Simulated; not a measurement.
Level of theory: DFT PBE, scalar-relativistic, plane waves, PAW, and for the lanthanide a 4f-in-core norm-conserving potential. Cutoff 690 eV, Γ-centred meshes of about 0.25 Å⁻¹ or finer for metals and 0.3 Å⁻¹ for insulators (2π included), Gaussian smearing. No spin polarisation.

These are static total energies at zero pressure.

Two forms of K₃TmBi were relaxed alike.

A.

```xyz
5
Lattice="6.9742 0.0000 0.0000 0.0000 6.9742 0.0000 0.0000 0.0000 5.9477" Properties=species:S:1:pos:R:3 pbc="T T T"
K     0.0000    0.0000    0.0000
K     3.4871    0.0000    2.9739
K     0.0000    3.4871    2.9739
Tm    3.4871    3.4871    0.0000
Bi    3.4871    3.4871    2.9739
```

B.

```xyz
5
Lattice="3.5310 -6.6463 0.0000 3.5310 6.6463 0.0000 0.0000 0.0000 5.9928" Properties=species:S:1:pos:R:3 pbc="T T T"
K     3.5310    2.5828    0.0000
K     3.5310   -2.5828    0.0000
K     3.5310    0.0000    2.9964
Tm    0.0000    0.0000    0.0000
Bi    0.0000    0.0000    2.9964
```

**Question.** Which form is favoured at zero pressure, and by what margin per atom?

**Answer.** A is lower, by 122 meV/atom. A has space group P4/mmm (No. 123), 57.9 Å³/atom and no gap on its mesh; B has space group Cmmm (No. 65), 56.3 Å³/atom and no gap. Counting all near atoms (those within 1.25 times the shortest distance at each site; a plus sign parts nearer from farther groups; a slash parts the counts of unlike sites), A has K 2/12, Tm 2, Bi 2+4 and B has K 2+4/7, Tm 2, Bi 2+2. Both come from trial cells of a structure search.

These runs have no spin–orbit coupling, which can matter for Bi. Cells relaxed within their symmetry can be saddle points.

The lanthanide is trivalent by construction, without f bands, f moments or other valences.

Wall time of the runs, where recorded: PBE cell relaxation (2 runs, 5 atoms), 5.6 to 7.5 min each on one thread; PBE phonon run, 7.7 min on 3 threads. They ran on Arm Neoverse V1. Launch command of the longest: `dft run input.yaml --threads 3 --pin off --max-ram 8448MiB --backend cpu --events-out ev --progress --plain --runs-dir out`. The times give a sense of scale, and aren't a controlled comparison. The hosts were shared, so the times are rough. The program was a development build.
